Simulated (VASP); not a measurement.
Crystal: TaBr5.

```xyz
6
Lattice="-3.0707 3.0707 6.1430 3.0707 -3.0707 6.1430 3.0707 3.0707 -6.1430" Properties=species:S:1:pos:R:3 pbc="T T T"
Ta    0.0000    0.0000    0.0000
Br    0.0000    0.0000    2.2098
Br    0.0000    0.0000   10.0763
Br    0.0000    3.0707    3.0715
Br    3.0707    0.0000    3.0715
Br    0.0000    0.0000    6.1430
```

The cell was built by a generator and needn't be a form met in nature.

* Program: VASP 6.6.1
* Task: relaxation of cell and atoms
* Functional: PBE
* Potentials or basis: VASP PAW PBE potentials, release 64 (Ta_pv, Br)
* Cutoff: 520 eV
* k mesh: 3 × 3 × 3
* Occupations: gaussian, width 0.15 eV
* Spin: no spin polarisation

At the start: pressure 3.5 GPa; volume 38.61 Å³/atom.

Question: How do energy, volume and symmetry change on relaxing?

Answer: Over 9 steps the energy falls by 100.1 meV/atom and the volume is 37.32 Å³/atom (-3.3 %); space group I4/mmm (No. 139, to 0.05 Å).

The path:
| step | energy change (eV) | largest force (eV/Å) | pressure (GPa) | volume (Å³) |
| --- | --- | --- | --- | --- |
| 1 | 0.0000 | 3.9900 | 3.54 | 231.69 |
| 2 | 0.8364 | 2.6238 | -4.18 | 259.81 |
| 3 | -0.5381 | 0.3852 | -1.20 | 241.03 |
| 4 | -0.5491 | 0.1162 | -0.85 | 240.05 |
| 5 | -0.5507 | 0.0501 | -0.67 | 239.49 |
| 6 | -0.5740 | 0.0470 | -0.55 | 234.75 |
| 7 | -0.5993 | 0.0157 | 0.25 | 220.87 |
| 8 | -0.6007 | 0.0032 | 0.12 | 223.59 |
| 9 | -0.6006 | 0.0016 | 0.06 | 223.93 |

Final structure:
```cif
data_structure
_symmetry_space_group_name_H-M 'P 1'
_symmetry_Int_Tables_number 1
_cell_length_a 7.6146
_cell_length_b 7.6146
_cell_length_c 7.6146
_cell_angle_alpha 134.110
_cell_angle_beta 134.110
_cell_angle_gamma 66.916
_cell_volume 223.93
loop_
_atom_site_label
_atom_site_type_symbol
_atom_site_fract_x
_atom_site_fract_y
_atom_site_fract_z
_atom_site_occupancy
Ta1 Ta 0.00000 0.00000 0.00000 1
Br1 Br 0.18638 0.18638 0.00000 1
Br2 Br 0.81361 0.81361 0.00000 1
Br3 Br 0.75000 0.25000 0.50000 1
Br4 Br 0.25000 0.75000 0.50000 1
Br5 Br 0.50000 0.50000 0.00000 1
```

Caveat: the k mesh is coarse (spacing up to 0.48 Å⁻¹), so the values aren't converged.

Timing: the PBE cell relaxation behind this (6 atoms in its input) took 2.1 min on one MPI rank of Intel Xeon 6975P-C (Granite Rapids). The command was `mpirun -np 1 vasp_std > vasp.out`. The host was shared with other jobs, which can slow a run.
